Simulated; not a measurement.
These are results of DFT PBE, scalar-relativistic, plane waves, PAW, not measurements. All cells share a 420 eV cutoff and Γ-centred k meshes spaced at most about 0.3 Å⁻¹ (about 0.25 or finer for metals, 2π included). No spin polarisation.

Temperature and zero-point effects are left out.

Compare these two cells of Hf3GeW, each relaxed at this level.

A.

```
Hf Ge W
1.0
     4.86370    0.00000    0.00000
     0.00000    4.86370    0.00000
     0.00000    0.00000    4.86370
Hf Ge W
3 1 1
Cartesian
  2.4319 2.4319 0.0000
  0.0000 2.4319 2.4319
  2.4319 0.0000 2.4319
  2.4319 2.4319 2.4319
  0.0000 0.0000 0.0000
```

B.

```
Hf Ge W
1.0
     6.88723    0.00000    0.00000
     0.00000    6.88723    0.00000
     0.00000    0.00000    5.02239
Hf Ge W
6 2 2
Cartesian
  1.0463 4.4899 2.5112
  4.4899 5.8410 2.5112
  5.8410 2.3974 2.5112
  2.3974 1.0463 2.5112
  0.0000 0.0000 0.0000
  3.4436 3.4436 0.0000
  0.0000 3.4436 0.0000
  3.4436 0.0000 0.0000
  0.0000 0.0000 2.5112
  3.4436 3.4436 2.5112
```

Question: Which form is favoured at zero pressure, and by what margin per atom?

Answer: B is lower, by 262 meV/atom. A has the antiperovskite type, space group Pm-3m (No. 221), 23.0 Å³/atom and no gap on its mesh; B has space group P4/mbm (No. 127), 23.8 Å³/atom and no gap. Counting Hf or W atoms around Ge (for each partner element, those within 1.25 times its shortest distance or 1.15 times the sum of covalent radii, where it is the nearest in units of that sum or under 1.3; a plus sign parts groups by distance over the sum of covalent radii), A has Ge 6 and B has Ge 4+4. The lower one is the more open, so pressure narrows the difference. Even the lower one lies +0.62 eV/atom against the reference forms of the elements (uncorrected), so neither is stable at this level. Both come from invented guesses. The lowest form computed isn't among them: it has space group P-6m2 (No. 187), 22.2 Å³/atom and lies 260 meV/atom below the best shown.

Spin–orbit coupling, which can matter for Hf and W, is left out. Cells relaxed within their symmetry can be saddle points. Some candidate types were left out of the draw beforehand, so a known form may be missing.
